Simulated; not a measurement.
Theory: DFT PBE, scalar-relativistic, plane waves, PAW. All cells share a 420 eV cutoff and Γ-centred k meshes spaced at most about 0.3 Å⁻¹ (about 0.25 or finer for metals, 2π included). No spin polarisation in the final relaxations.

All energies are static (0 K, no zero-point motion). All come from trial cells, and lower structures may exist.

Question: Which of these relaxed structures of Cu3O is the lowest in energy?
A. Space group P4/mmm (No. 123), tetragonal, a = 3.887 Å, c = 2.938 Å. Cu on a site of symmetry 4/mmm is surrounded by 8 Cu at 2.44 Å, 4 O at 2.75 Å and 2 Cu at 2.94 Å; Cu on a site of symmetry mmm has 4 Cu at 2.44 Å, 4 O at 2.44 Å, 4 Cu at 2.75 Å and 2 Cu at 2.94 Å; O has 8 Cu at 2.44 Å, 4 Cu at 2.75 Å and 2 O at 2.94 Å.
B. Space group Fm-3m (No. 225), cubic, a = 5.633 Å. Cu on a site of symmetry -43m is surrounded by 4 Cu at 2.44 Å, 4 O at 2.44 Å and 6 Cu at 2.82 Å; Cu on a site of symmetry m-3m has 8 Cu at 2.44 Å and 6 O at 2.82 Å; around O lie 8 Cu at 2.44 Å and 6 Cu at 2.82 Å.
C. Space group Pm-3m (No. 221), cubic, a = 3.981 Å. Around Cu lie 2 O at 1.99 Å and 8 Cu at 2.82 Å; O is surrounded by 6 Cu at 1.99 Å.
D. Space group Im-3m (No. 229), cubic, a = 4.631 Å. Cu is surrounded by 2 O at 2.32 Å and 4 Cu at 2.32 Å; around O lie 6 Cu at 2.32 Å.

Answer: C. It has the anti-ReO3 type, space group Pm-3m (No. 221); the next, A, with space group P4/mmm (No. 123), lies 55 meV/atom higher. Counting Cu atoms around O (those within 1.25 times the shortest such distance or 1.15 times the sum of covalent radii, 1.27 where that leaves under three; a plus sign parts nearer from farther groups; the shortest distance is added where it exceeds 1.18 times the sum of covalent radii), the lowest has O 6 and the next has O 8+4 from 2.4 Å. Even the lowest lies +0.20 eV/atom against the elements.

For metals, differences of a few meV/atom aren't resolved. In Pm-3m, P4/mmm, Fm-3m, Im-3m an odd number of electrons in the primitive cell allows no gap without spin; a larger cell or a magnetic state could open one. No Hubbard U is applied to the 3d shell of Cu. Cells relaxed within their symmetry can be saddle points. Some types were kept out of the candidates beforehand, so the set may lack a known form.

Cost: 4 of the runs behind this (PBE cell relaxation; inputs of 4 atoms) took 24 to 54 s of wall time each, on one thread of Arm Neoverse V2. Launch command: `dft run input.yaml --threads 1 --pin off --max-ram 2560MiB --backend cpu --events-out ev --progress --plain --runs-dir out`. The hosts were shared, so the times are rough. The program was a development build.
